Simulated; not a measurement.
**YN: from a first guess to the relaxed zincblende type**

First guess:

```
CELL_PARAMETERS angstrom
0.00000 2.59389 2.59389
2.59389 0.00000 2.59389
2.59389 2.59389 0.00000
ATOMIC_POSITIONS crystal
Y 0.00000 0.00000 0.00000
N 0.25000 0.25000 0.25000
```

These are results of an electronic-structure code, DFT, PBE, PAW with the program's default frozen-core files, scalar-relativistic, not measurements.

Cell and atoms relax within the symmetry of the start on a 12×12×12 k mesh with 0.08 eV Fermi–Dirac smearing.

The start is built from a prototype, known or not as a phase of this compound; the cutoff is 420 eV.

Q: What is the pressure of the first guess?

A: 6.47 GPa.

Q: What does it relax to?

A: a = 5.279 Å, b = 5.279 Å, c = 5.279 Å, α = 90.00°, β = 90.00°, γ = 90.00° (conventional cell), 18.39 Å³ per atom:
```cif
data_structure
_symmetry_space_group_name_H-M 'F-43m'
_symmetry_Int_Tables_number 216
_cell_length_a 5.2787
_cell_length_b 5.2787
_cell_length_c 5.2787
_cell_angle_alpha 90.000
_cell_angle_beta 90.000
_cell_angle_gamma 90.000
_cell_volume 147.09
loop_
_atom_site_label
_atom_site_type_symbol
_atom_site_symmetry_multiplicity
_atom_site_Wyckoff_symbol
_atom_site_fract_x
_atom_site_fract_y
_atom_site_fract_z
_atom_site_occupancy
Y1 Y 4 a 0.00000 0.00000 0.00000 1
N1 N 4 d 0.25000 0.25000 0.75000 1
```

Q: How much energy does the relaxation release?

A: 18 meV/atom.

Time and hardware: the run behind this (2 atoms in its input) needed 18 s of wall time on one thread (processor not recorded). The program was a development build.
